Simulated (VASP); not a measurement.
# B49N50 (a cell with a defect) in VASP: hyperfine couplings with PBE

Aim: the hyperfine couplings of B49N50 (a cell with a defect) with PBE.

Everything below comes from runs of VASP 6.6.1. Logs are shortened: lines on timing, memory, paths and dates and some standing lists are left out, and cuts for length are marked.

### Step 1. Starting point

The cell holds a defect, 99 atoms: a = 12.560 Å, b = 12.560 Å, c = 14.000 Å, α = 90.00°, β = 90.00°, γ = 120.00°.

The cell was built by a generator and needn't be a form met in nature.

### Step 2. Hyperfine couplings, PBE, collinear spin, ferromagnetic start

The input, INCAR:

```
  PREC = Accurate
  ENCUT = 420
  EDIFF = 1E-7
  ISMEAR = 0
  SIGMA = 0.01
  LREAL = False
  LASPH = True
  NELM = 60
  ALGO = Fast
  ISIF = 2
  LWAVE = False
  LCHARG = False
  ISPIN = 2
  MAGMOM = 0.66 0 0.66 0 0 0 0 0 0 0 0 0 0 0 0 0 0 0 0 0 0 0 0 0 0 0 0 0 0 0 0 0 0 0 0 0 0 0 0 0 0.66 0 0 0 0 0 0 0 0 0 0 0 0 0 0 0 0 0 0 0 0 0 0 0 0 0 0 0 0 0 0 0 0 0 0 0 0 0 0 0 0 0 0 0 0 0 0 0 0 0 0 0 0 0 0 0 0 0 0
  LORBIT = 11
  NUPDOWN = 2
  GGA = PE
  LHYPERFINE = True
  NELECT = 398
  ISYM = 0
  LDMATRIX = True
  NGYROMAG = 3.0777 13.663
  LEFG = True
  QUAD_EFG = 20.44 0
  LUSENCCL = False
```

The input, KPOINTS:

```
regular mesh
0
Gamma
  1 1 1
```

The input, POSCAR:

```
B49N50
1.0
   12.5600000000      0.0000000000      0.0000000000
   -6.2800000000     10.8772790715      0.0000000000
    0.0000000000      0.0000000000     14.0000000000
N B
50 49
Direct
    0.1369890000      0.0630157000      0.1189285714
    0.0666660000      0.1333320000      0.3567857143
    0.1369885000      0.2739770000      0.1189285714
    0.0665783000      0.3333292000      0.3567857143
    0.1335601000      0.4674986000      0.1189285714
    0.0666019000      0.5333108000      0.3567857143
[... 91 lines left out ...]
    0.8682780000      0.9346158000      0.1189285714
    0.9334776000      0.8669552000      0.3567857143
```

Potentials or basis: VASP PAW PBE potentials, release 64 (N, B).

Launch:

```bash
> cat potpaw_PBE.64/N/POTCAR potpaw_PBE.64/B/POTCAR > POTCAR
> mpirun -np 1 vasp_std > vasp.out
```

OUTCAR:

```text
PREC = Accurate
   ENCUT = 420
   EDIFF = 1E-7
   ISMEAR = 0
   LREAL = False
   LASPH = True
   NELM = 60
   ISIF = 2
   ISPIN = 2
   LORBIT = 11
   NUPDOWN = 2
   GGA = PE
   NELECT = 398
   ISYM = 0

 ion  position               nearest neighbor table
   1  0.137  0.063  0.119-  60 1.40  58 1.40
   2  0.067  0.133  0.357-  51 1.44  91 1.44  53 1.44
   3  0.137  0.274  0.119-  52 1.40  62 1.40
   4  0.067  0.333  0.357-  55 1.45  93 1.45  53 1.45
   5  0.134  0.467  0.119-  54 1.44  64 1.45  52 1.48
   6  0.067  0.533  0.357-  57 1.45  95 1.45  55 1.45
   7  0.134  0.667  0.119-  66 1.45  54 1.45  56 1.45
   8  0.067  0.733  0.357-  57 1.45  97 1.45  59 1.45
   9  0.134  0.866  0.119-  56 1.44  68 1.45  58 1.48
[... 88 lines left out ...]
  98  0.868  0.935  0.119-  41 1.40  49 1.45  39 1.48
  99  0.933  0.867  0.357-  50 1.45  10 1.45  48 1.45

IMPORTANT INFORMATION: All symmetrisations will be switched off!
NOSYMM: (Re-)initialisation of all symmetry stuff for point group C_1.

----------------------------------------------------------------------------------------

                                     Primitive cell

  volume of cell :    1912.6608

  direct lattice vectors                    reciprocal lattice vectors
    12.560000000  0.000000000  0.000000000     0.079617834  0.045967378 -0.000000000
    -6.280000000 10.877279072  0.000000000     0.000000000  0.091934756  0.000000000
     0.000000000  0.000000000 14.000000000     0.000000000 -0.000000000  0.071428571

  length of vectors
    12.560000000 12.560000000 14.000000000     0.091934756  0.091934756  0.071428571

  position of ions in fractional coordinates (direct lattice)
     0.136989000  0.063015700  0.118928571
     0.066666000  0.133332000  0.356785714
     0.136988500  0.273977000  0.118928571
     0.066578300  0.333329200  0.356785714
     0.133560100  0.467498600  0.118928571
     0.066601900  0.533310800  0.356785714
[... 91 lines left out ...]
     0.868278000  0.934615800  0.118928571
     0.933477600  0.866955200  0.356785714

  ion indices of the primitive-cell ions
   primitive index   ion index
                 1           1
                 2           2
                 3           3
                 4           4
                 5           5
                 6           6
[... 91 lines left out ...]
                98          98
                99          99

[... 898 lines left out ...]
   3       1.746       0.184      20.440
   4       0.028       0.498      20.440
   5       0.128       0.140      20.440
   6       0.013       0.966      20.440
[... 91 lines left out ...]
  98       0.000       0.330       0.000
  99       0.000       0.032       0.000
----------------------------------------------------------------------

 Fermi contact (isotropic) hyperfine coupling parameter (MHz)
 -------------------------------------------------------------
  ion      A_pw      A_1PS     A_1AE     A_1c      A_tot
 -------------------------------------------------------------
   1      11.985    12.032    59.778   -13.556    59.732
   2      -0.013    -0.013    -0.114     0.012    -0.114
   3      11.986    12.032    59.776   -13.557    59.730
   4      -0.005    -0.005    -0.035     0.005    -0.035
   5       0.845     0.849     5.466    -0.884     5.463
   6      -0.000    -0.000    -0.001     0.000    -0.001
[... 91 lines left out ...]
  98      -0.039    -0.034     0.220     0.090     0.214
  99      -0.002    -0.002    -0.005     0.005    -0.005
 -------------------------------------------------------------

 Dipolar hyperfine coupling parameters (MHz)
 ---------------------------------------------------------------------
  ion      A_xx      A_yy      A_zz      A_xy      A_xz      A_yz
 ---------------------------------------------------------------------
   1      17.350    -3.920   -13.430   -18.420     0.187    -0.108
   2      -0.071    -0.071     0.142     0.000     0.000    -0.000
   3     -14.555    27.985   -13.430    -0.000     0.000     0.216
   4      -0.043    -0.019     0.062    -0.018    -0.041     0.056
   5      -0.804     1.883    -1.079    -0.810     0.003    -0.014
   6      -0.013     0.012     0.002    -0.023    -0.015     0.018
[... 91 lines left out ...]
  98      -1.284     5.381    -4.097    -0.659    -0.002     0.031
  99      -0.188    -0.002     0.190     0.000    -0.000    -0.300
 ---------------------------------------------------------------------

 Total hyperfine coupling parameters after diagonalization (MHz)
 (convention: |A_zz| > |A_xx| > |A_yy|)
 ----------------------------------------------------------------------
  ion      A_xx      A_yy      A_zz     asymmetry (A_yy - A_xx)/ A_zz
 ----------------------------------------------------------------------
   1      46.300    45.177    87.718      -0.013
   2      -0.185     0.028    -0.185      -1.150
   3      46.299    45.175    87.717      -0.013
   4      -0.082     0.070    -0.092      -1.649
   5       4.434     4.384     7.572      -0.007
   6      -0.029    -0.013     0.039       0.397
[... 91 lines left out ...]
  98      -3.882    -1.134     5.660       0.486
  99      -0.226    -0.193     0.404       0.081
 ---------------------------------------------------------------------

 Spin-spin contribution to zero-field splitting tensor (MHz)
 ---------------------------------------------------------------
      D_xx      D_yy      D_zz      D_xy      D_xz      D_yz
 ---------------------------------------------------------------
   -974.561  -974.726  1949.287     0.004    -0.000     0.001
 ---------------------------------------------------------------

 after diagonalization
 ---------------------------------------------
     D_diag          eigenvector (x,y,z)
 ---------------------------------------------
   -974.561       1.000     0.027     0.000
   -974.726      -0.027     1.000    -0.000
   1949.287      -0.000     0.000     1.000
---------------------------------------------

 total charge

# of ion       s       p       d       tot
------------------------------------------
    1        1.258   2.570   0.000   3.828
    2        1.234   2.762   0.000   3.996
    3        1.258   2.570   0.000   3.828
    4        1.233   2.756   0.000   3.989
    5        1.235   2.740   0.000   3.975
    6        1.233   2.753   0.000   3.986
[... 91 lines left out ...]
   98        0.746   1.438   0.000   2.184
   99        0.741   1.415   0.000   2.156
--------------------------------------------------
tot         98.121 206.650   0.000 304.771

 magnetization (x)

# of ion       s       p       d       tot
------------------------------------------
    1        0.039   0.394   0.000   0.434
    2       -0.000  -0.000   0.000  -0.000
    3        0.039   0.394   0.000   0.434
    4       -0.000  -0.000   0.000  -0.000
    5        0.003   0.025   0.000   0.028
    6       -0.000  -0.000   0.000  -0.000
[... 91 lines left out ...]
   98        0.000   0.001   0.000   0.001
   99       -0.000  -0.000   0.000  -0.000
--------------------------------------------------
tot          0.145   1.406   0.000   1.551
```

stdout:

```text
Offloading initialized ...    1 GPUs detected
 POSCAR found type information on POSCAR N B
 POSCAR found :  2 types and      99 ions
 scaLAPACK will be used selectively (only on CPU)
[... 24 lines left out ...]
     0.0000517    16.6359239     0.1557985     1.2229679    -0.2697418    -9.6048877
     0.0000701    16.6359237     0.1557985     1.2229678    -0.2697418    -9.6048876
[... 94 lines left out ...]
ion  10
     0.0000281     0.0104841    -0.1969789    -6.6732435     0.0414928     0.1353367
     0.0000381     0.0104841    -0.1969789    -6.6732435     0.0414928     0.1353367
     0.0000517     0.0104841    -0.1969789    -6.6732435     0.0414928     0.1353367
     0.0000701     0.0104841    -0.1969789    -6.6732435     0.0414928     0.1353367

     0.0000281     0.0688335    -0.4378215    -6.8899182     0.0923400     0.2039127
     0.0000381     0.0688335    -0.4378214
```

Run time: 48 min. Hardware: 1 × NVIDIA H100 80GB with 1 thread of AMD EPYC 7R13 (Zen 3), shared host; peak memory 2.5 GiB.

Results:

```
Free energy                                           : -863.9255 eV
Largest force                                         : 0.345 eV/Å
Net moment                                            : 2.00 μB per cell
Site moments                                          : N +0.43, -0.00, +0.03, +0.01, +0.00; B +0.00, +0.01, -0.00 μB
Valence electrons inside the program's atomic spheres : N 3.83, 4.00, 3.99, 3.98; B 2.15, 2.18, 2.17, 2.16
```

Forces on the atoms (eV/Å):
```
N   -0.055  0.031  0.004
N    0.000  0.000  0.345
N    0.000 -0.064  0.004
N    0.088 -0.097  0.217
N   -0.001  0.015 -0.037
N    0.028 -0.041  0.150
N   -0.004 -0.002 -0.054
N   -0.021  0.045  0.150
N    0.013 -0.008 -0.037
N   -0.040  0.125  0.217
N    0.013 -0.008 -0.037
N   -0.128 -0.027  0.217
N    0.036  0.021 -0.020
N   -0.088 -0.097  0.217
N    0.001  0.015 -0.037
N    0.000 -0.070  0.161
N    0.000  0.013 -0.054
N   -0.009 -0.005  0.144
N    0.011 -0.006 -0.054
N   -0.061  0.035  0.161
N    0.000  0.004 -0.054
N   -0.050 -0.005  0.150
N    0.017  0.001 -0.051
N   -0.081 -0.046  0.157
N    0.010  0.015 -0.050
N   -0.028 -0.041  0.150
N    0.004 -0.002 -0.054
N    0.009 -0.005  0.144
N   -0.011 -0.006 -0.054
N    0.000  0.011  0.144
N   -0.013 -0.008 -0.037
N    0.050 -0.005  0.150
N   -0.017  0.001 -0.051
N    0.000 -0.021  0.143
N    0.000  0.000 -0.053
N   -0.018  0.011  0.143
N   -0.007 -0.016 -0.051
N    0.021  0.045  0.150
N   -0.013 -0.008 -0.037
N    0.061  0.035  0.161
N    0.055  0.032  0.004
N    0.128 -0.027  0.217
N   -0.036  0.021 -0.020
N    0.081 -0.046  0.157
N   -0.010  0.015 -0.050
N    0.018  0.011  0.143
N    0.007 -0.016 -0.051
N    0.000  0.092  0.157
N    0.000 -0.041 -0.019
N    0.040  0.125  0.217
B    0.155 -0.089 -0.241
B   -0.013 -0.007 -0.083
B    0.000  0.178 -0.241
B    0.010 -0.008 -0.041
B   -0.013  0.126 -0.077
B   -0.002  0.012 -0.041
B    0.029  0.017 -0.051
B   -0.013 -0.008 -0.083
B    0.103 -0.073 -0.077
B    0.001  0.014 -0.083
B    0.115 -0.052 -0.077
B    0.013 -0.007 -0.083
B    0.106  0.061 -0.100
B    0.000 -0.008 -0.049
B    0.013  0.126 -0.077
B    0.002  0.002 -0.038
B    0.000  0.050 -0.051
B   -0.006  0.003 -0.049
B    0.044 -0.025 -0.051
B   -0.011 -0.005 -0.041
B    0.000 -0.033 -0.051
B   -0.029 -0.016 -0.045
B    0.038 -0.005 -0.054
B   -0.010 -0.008 -0.041
B    0.016  0.036 -0.054
B   -0.002  0.002 -0.038
B   -0.029  0.017 -0.051
B    0.000 -0.003 -0.038
B   -0.044 -0.025 -0.051
B    0.011 -0.005 -0.041
B   -0.115 -0.052 -0.077
B    0.000 -0.012 -0.036
B   -0.038 -0.005 -0.054
B   -0.010  0.006 -0.036
B    0.000  0.000 -0.048
B    0.002  0.012 -0.041
B   -0.024 -0.031 -0.054
B    0.006  0.003 -0.049
B   -0.103 -0.073 -0.077
B   -0.001  0.014 -0.083
B   -0.155 -0.089 -0.241
B    0.029 -0.016 -0.045
B   -0.106  0.061 -0.100
B    0.010  0.006 -0.036
B   -0.016  0.036 -0.054
B    0.000  0.034 -0.045
B    0.024 -0.031 -0.054
B    0.013 -0.008 -0.083
B    0.000 -0.122 -0.100
```

Hyperfine coupling, principal values (MHz):
```
atom            values
 1 N  46.3, 45.2, 87.7
 2 N   -0.2, 0.0, -0.2
 3 N  46.3, 45.2, 87.7
 4 N   -0.1, 0.1, -0.1
 5 N     4.4, 4.4, 7.6
 6 N     0.0, 0.0, 0.0
 7 N     0.2, 0.2, 1.0
 8 N     0.0, 0.0, 0.0
 9 N     4.4, 4.4, 7.6
10 N   -0.1, 0.1, -0.1
11 N     4.4, 4.4, 7.6
12 N   -0.1, 0.1, -0.1
13 N     1.0, 0.5, 2.0
14 N   -0.1, 0.1, -0.1
15 N     4.4, 4.4, 7.6
16 N     0.0, 0.0, 0.1
17 N     0.1, 0.0, 0.3
18 N     0.0, 0.0, 0.0
19 N     0.1, 0.0, 0.3
20 N     0.0, 0.0, 0.1
21 N     0.2, 0.2, 1.0
22 N     0.0, 0.0, 0.0
23 N     0.1, 0.0, 0.2
24 N     0.0, 0.0, 0.0
25 N     0.1, 0.0, 0.2
26 N     0.0, 0.0, 0.0
27 N     0.2, 0.2, 1.0
28 N     0.0, 0.0, 0.0
29 N     0.1, 0.0, 0.3
30 N     0.0, 0.0, 0.0
31 N     4.4, 4.4, 7.6
32 N     0.0, 0.0, 0.0
33 N     0.1, 0.0, 0.2
34 N     0.0, 0.0, 0.0
35 N    0.0, 0.0, -0.1
36 N     0.0, 0.0, 0.0
37 N     0.1, 0.0, 0.2
38 N     0.0, 0.0, 0.0
39 N     4.4, 4.4, 7.6
40 N     0.0, 0.0, 0.1
41 N  46.3, 45.2, 87.7
42 N   -0.1, 0.1, -0.1
43 N     1.0, 0.5, 2.0
44 N     0.0, 0.0, 0.0
45 N     0.1, 0.0, 0.2
46 N     0.0, 0.0, 0.0
47 N     0.1, 0.0, 0.2
48 N     0.0, 0.0, 0.0
49 N     1.0, 0.5, 2.0
50 N   -0.1, 0.1, -0.1
51 B   -0.3, -0.3, 0.7
52 B   -3.9, -1.1, 5.7
53 B   -0.3, -0.3, 0.7
54 B     1.1, 0.7, 2.8
55 B   -0.2, -0.1, 0.3
56 B     1.1, 0.7, 2.8
57 B    -0.1, 0.0, 0.1
58 B   -3.9, -1.1, 5.7
59 B   -0.2, -0.1, 0.3
60 B   -3.9, -1.1, 5.7
61 B   -0.2, -0.1, 0.3
62 B   -3.9, -1.1, 5.7
63 B   -0.2, -0.2, 0.4
64 B  -1.2, -0.1, -2.0
65 B   -0.2, -0.1, 0.3
66 B   -0.3, 0.1, -0.6
67 B   -0.1, -0.1, 0.1
68 B  -1.2, -0.1, -2.0
69 B   -0.1, -0.1, 0.1
70 B     1.1, 0.7, 2.8
71 B    -0.1, 0.0, 0.1
72 B   -0.5, 0.1, -1.0
73 B   -0.1, -0.1, 0.1
74 B     1.1, 0.7, 2.8
75 B   -0.1, -0.1, 0.1
76 B   -0.3, 0.1, -0.6
77 B    -0.1, 0.0, 0.1
78 B   -0.3, 0.1, -0.6
79 B   -0.1, -0.1, 0.1
80 B     1.1, 0.7, 2.8
81 B   -0.2, -0.1, 0.3
82 B    0.1, -0.1, 0.4
83 B   -0.1, -0.1, 0.1
84 B    0.1, -0.1, 0.4
85 B    0.0, 0.0, -0.1
86 B     1.1, 0.7, 2.8
87 B   -0.1, -0.1, 0.1
88 B  -1.2, -0.1, -2.0
89 B   -0.2, -0.1, 0.3
90 B   -3.9, -1.1, 5.7
91 B   -0.3, -0.3, 0.7
92 B   -0.5, 0.1, -1.0
93 B   -0.2, -0.2, 0.4
94 B    0.1, -0.1, 0.4
95 B   -0.1, -0.1, 0.1
96 B   -0.5, 0.1, -1.0
97 B   -0.1, -0.1, 0.1
98 B   -3.9, -1.1, 5.7
99 B   -0.2, -0.2, 0.4
```

Caveat: the cell carries a net charge on a neutralising background, which shifts energy and pressure; the total moment is fixed, so each spin has its own Fermi level.
